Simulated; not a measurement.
Level of theory: DFT PBE, scalar-relativistic, plane waves, PAW. All cells share a 420 eV cutoff and Γ-centred k meshes spaced at most about 0.3 Å⁻¹ (about 0.25 or finer for metals, 2π included). No spin polarisation.

All energies are static (0 K, no zero-point motion).

Two relaxed structures of BeSi:

A.

```yaml
crystal:
  lattice:
    - [2.54791, 0.00000, 0.00000]
    - [0.00000, 2.54791, 0.00000]
    - [0.00000, 0.00000, 3.43426]
  atoms:
    - { symbol: Be, position: [0.50000, 0.50000, 0.50000] }
    - { symbol: Si, position: [0.00000, 0.00000, 0.00000] }
```

B.

```yaml
crystal:
  lattice:
    - [0.00000, 2.34720, 2.34720]
    - [2.34720, 0.00000, 2.34720]
    - [2.34720, 2.34720, 0.00000]
  atoms:
    - { symbol: Be, position: [0.00000, 0.00000, 0.00000] }
    - { symbol: Si, position: [0.50000, 0.50000, 0.50000] }
```

Question: Which would you expect to be lower, and how large is the difference?

Answer: A is lower, by 193 meV/atom. A has the CuAu (L1_0) type, space group P4/mmm (No. 123), 11.1 Å³/atom and no gap on its mesh; B has the rock salt type, space group Fm-3m (No. 225), 12.9 Å³/atom and no gap. Counting Si atoms around Be (those within 1.25 times the shortest such distance or 1.15 times the sum of covalent radii; the shortest distance is added where it is long for a bond), A has Be 8 from 2.5 Å and B has Be 6. A holds Si–Si nets (shortest 2.55 Å); in B the shortest Si–Si distance is 3.32 Å. The denser one is the lower, and pressure would at first widen the difference. Even the lower one lies +0.39 eV/atom against the reference forms of the elements (uncorrected), so neither is stable at this level. In A, around Be lie 8 Si at 2.49 Å and 4 Be at 2.55 Å; Si has 8 Be at 2.49 Å and 4 Si at 2.55 Å. In B, Be has 6 Si at 2.35 Å; Si is surrounded by 6 Be at 2.35 Å. Both come from invented guesses. The lowest form computed isn't among them: it has the CuPt (L1_1) type, space group R-3m (No. 166), 11.8 Å³/atom and lies 18 meV/atom below the best shown.

Cells relaxed within their symmetry can be saddle points. Some types were kept out of the candidates beforehand, so the set may lack a known form.
